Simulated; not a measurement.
Below is a relaxed structure of CaGa4. The cell was found from a structure generator's guess, not taken from experiment.

Method: DFT PBE, scalar-relativistic, plane waves, PAW. Cutoff 420 eV, Γ-centred mesh, Gaussian smearing, no spin polarisation.

```
Ca Ga
1.0
     4.40068    0.00000    0.00000
    -2.20034    3.81110    0.00000
     0.00000    0.00000    6.74439
Ca Ga
1 4
Direct
  0.00000 0.00000 0.50000
  0.33333 0.66667 0.79679
  0.66667 0.33333 0.79679
  0.66667 0.33333 0.20321
  0.33333 0.66667 0.20321
```

Energies over the elements count from the elements' standard structures at the same level, with no fitted energy shifts.

Question: What space group does it have?

Answer: P6/mmm (No. 191). Conventional cell: a = 4.401 Å, c = 6.744 Å. Ca has 12 Ga at 3.23 Å; Ga has 3 Ga at 2.54 Å, 1 Ga at 2.74 Å and 3 Ca at 3.23 Å.

Question: How far does it lie from the elements in energy?

Answer: −0.27 eV/atom. A negative formation energy is needed for stability but isn't enough: competing phases decide.

Question: Is it a metal?

Answer: Yes, bands cross the Fermi level on the 12×12×6 mesh.

The last run used a 12×12×6 mesh (in the run's order of axes) for its 5-atom cell and Gaussian smearing of 0.10 eV. Symmetry constrained the relaxation, so the result can be a saddle point.

Wall time of the runs with 5 atoms in the input, where recorded: PBE single point, 6.1 s; PBE cell relaxation (2 runs), 86 to 92 s each. They ran on one thread of Arm Neoverse V1. The times give a sense of scale, and aren't a controlled comparison. The hosts were shared, and the program was a development build.
